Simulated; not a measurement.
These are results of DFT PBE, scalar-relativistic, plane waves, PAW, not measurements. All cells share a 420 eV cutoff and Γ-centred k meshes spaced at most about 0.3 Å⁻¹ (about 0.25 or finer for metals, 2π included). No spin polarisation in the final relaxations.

All energies are static (0 K, no zero-point motion). All come from trial cells, and lower structures may exist.

Question: Order these relaxed structures of Hf₃Si₂O by energy, lowest first, with the energy over the lowest of them.
A.

```
Hf Si O
1.0
     4.49902    0.00000    0.00000
    -2.24951    3.89627    0.00000
     0.00000    0.00000    5.69603
Hf Si O
3 2 1
Direct
  0.66667 0.33333 0.50000
  0.00000 0.00000 0.00000
  0.00000 0.00000 0.50000
  0.33333 0.66667 0.27572
  0.33333 0.66667 0.72428
  0.66667 0.33333 0.00000
```

B.

```
Hf Si O
1.0
     3.62501    0.00000    0.00000
    -1.81250    3.13935    0.00000
     0.00000    0.00000    8.85588
Hf Si O
3 2 1
Direct
  0.66667 0.33333 0.13520
  0.33333 0.66667 0.86480
  0.00000 0.00000 0.50000
  0.66667 0.33333 0.68145
  0.33333 0.66667 0.31855
  0.00000 0.00000 0.00000
```

C.

```
Hf Si O
1.0
     2.97123    1.71544    3.16913
    -2.97123    1.71544    3.16913
     0.00000   -3.43088    3.16913
Hf Si O
3 2 1
Direct
  0.50000 0.00000 0.00000
  0.00000 0.50000 0.00000
  0.00000 0.00000 0.50000
  0.61737 0.61737 0.61737
  0.38263 0.38263 0.38263
  0.00000 0.00000 0.00000
```

D.

```
Hf Si O
1.0
     3.40684   -4.62948    0.00000
     3.40684    4.62948    0.00000
     0.00000    0.00000    4.03101
Hf Si O
3 2 1
Cartesian
  3.4068 1.8956 0.0000
  3.4068 -1.8956 0.0000
  0.0000 0.0000 2.0155
  1.7034 2.3147 2.0155
  1.7034 -2.3147 2.0155
  3.4068 0.0000 0.0000
```

Answer: B (0 meV/atom), C (104 meV/atom), D (224 meV/atom), A (722 meV/atom). Forms: B P-3m1; C R-3m; D Cmmm; A P-6m2. Counting Hf or Si atoms around O (for each partner element, those within 1.25 times its shortest distance or 1.15 times the sum of covalent radii, where it is the nearest in units of that sum or under 1.3): B has O 6; C has O 6; D has O 2; A has O 5. C holds Si–Si pairs (shortest 2.23 Å) (bonds between like non-metal atoms; other contacts aren't counted).

Spin–orbit coupling, which can matter for Hf, is left out. Cells relaxed within their symmetry can be saddle points. Some structure types and database cells were kept out of the candidates from the start, so a known form may be missing.

Time and hardware: 4 of the runs behind this (PBE cell relaxation; inputs of 6 atoms) needed 3.5 to 33 min of wall time each, on one thread of Intel Xeon at 2.5 GHz (Skylake/Cascade Lake). Launch command: `dft run input.yaml --threads 1 --pin off --max-ram 2560MiB --backend cpu --events-out ev --progress --plain --runs-dir out`. The hosts were shared with other jobs. The program was a development build.
